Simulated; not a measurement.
Two free-standing sheets computed with a PAW code: MoSi2As4 (MoSi2N4-type monolayer, relaxed with r2SCAN, a = 3.601 Å); WSi2P4 (MoSi2N4-type monolayer, relaxed with r2SCAN, a = 3.469 Å). These are one-electron levels of isolated sheets against the vacuum level; interface dipoles and quasiparticle corrections are left out. All cells are spin-unpolarised, without nuclear motion, and some may be hypothetical.

| level | MoSi2As4 valence top (eV) | MoSi2As4 conduction bottom (eV) | WSi2P4 valence top (eV) | WSi2P4 conduction bottom (eV) |
| --- | --- | --- | --- | --- |
| PBE | -4.84 | -4.24 | -5.07 | -4.56 |
| r2SCAN | -5.04 | -4.37 | -5.20 | -4.63 |
| HSE06 | -5.15 | -4.29 | -5.33 | -4.54 |
| PBE0 | -5.44 | -4.01 | -5.62 | -4.26 |

(1) Work out the band offsets of the pair with HSE06.

(2) Which type of alignment is that, and where do carriers collect?

(3) What is the lattice mismatch?

(4) Do the edges of MoSi2As4 straddle the water redox levels at pH 0, −4.44 and −5.67 eV?

Answers

(1) Valence offset: -5.15 − (-5.33) = 0.18 eV, with MoSi2As4 on top. Conduction offset: |-4.29 − (-4.54)| = 0.25 eV, with WSi2P4 lower.

(2) Type II: holes collect in MoSi2As4 and electrons in WSi2P4, across an interlayer gap of -4.54 − (-5.15) = 0.61 eV. All levels in the table give this type.

(3) (3.469 − 3.601)/3.601 = -3.7 %, so a stack forms a moiré pattern or strains both layers.

(4) The conduction bottom, -4.29 eV, lies 0.15 eV above H⁺/H₂, and the valence top, -5.15 eV, 0.52 eV above O₂/H₂O: no.

Spin-orbit coupling is left out, which matters wherever the heavy atoms make up the band edges.

The meshes of the hybrids are coarse, so their gaps aren't converged to the digits shown.

For some runs the program warns that the potential is rough where the density is thin, which bears on empty states near the vacuum.

Wall times with 7 atoms in the input: PBE band structure (2 runs), 4.2 to 21 s each; r2SCAN single point (2 runs), 7.4 to 28 s each; PBE relaxation (2 runs), 17 to 77 s each; r2SCAN relaxation (2 runs), 26 to 92 s each; HSE06 single point (2 runs), 84 s to 11 min each; PBE0 single point (2 runs), 84 s to 11 min each. They ran on 4 threads of AMD EPYC 9R45 (Zen 5) or Arm Neoverse V2. This isn't a like-for-like benchmark. The hosts were shared with other jobs. The program was a development build.
